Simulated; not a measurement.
The cell below belongs to a search over invented structures; it isn't taken from experiment.

Input and command of a plane-wave DFT calculation:

```yaml
crystal:
  lattice:
    - [6.24841513, 0.0, 0.0]
    - [-3.12420756, 5.41128623, 0.0]
    - [0.0, 0.0, 4.09116339]
  atoms:
    - { symbol: Al, position: [0.66666667, 0.33333333, 0.5] }
    - { symbol: Al, position: [0.0, 0.0, 0.79238953] }
    - { symbol: Al, position: [0.0, 0.0, 0.20761047] }
    - { symbol: Al, position: [0.66666667, 0.33333333, 0.0] }
    - { symbol: Pt, position: [0.20841431, 0.79158569, 0.0] }
    - { symbol: Pt, position: [0.20841431, 0.41682862, 0.0] }
    - { symbol: Pt, position: [0.58317138, 0.79158569, 0.0] }
    - { symbol: Pt, position: [0.33333333, 0.66666667, 0.5] }
basis:
  ecutwfc: 420
kpoints:
  mp_grid: { grid: [3, 3, 4] }
hamiltonian:
  xc: pbe
scf:
  occupations: { method: gaussian, width: 0.2 }
  lower_state_search: "off"
output:
  forces: true
  stress: true
  eigenvalues: true
relax:
  adjacent_minimum: "off"
  f_tol: 0.08
  max_steps: 16
  cell: { stress_tol: 0.8 }
```

```bash
dft run input.yaml --threads 1 --pin off --max-ram 2560MiB --backend cpu --events-out ev --progress --plain --runs-dir out
```

Processor: Intel(R) Xeon(R) Platinum 8375C CPU @ 2.90GHz (Ice Lake), 1 thread, on a host shared with other jobs.

Q: Estimate time, memory and problem size.

A: About 95 s, peak memory 0.4 GiB. It solves 51 bands at 9 k points (after reduction by symmetry) with about 2955 plane waves (on the last cell), in 116 SCF iterations over 17 ionic steps, the closing evaluation included.
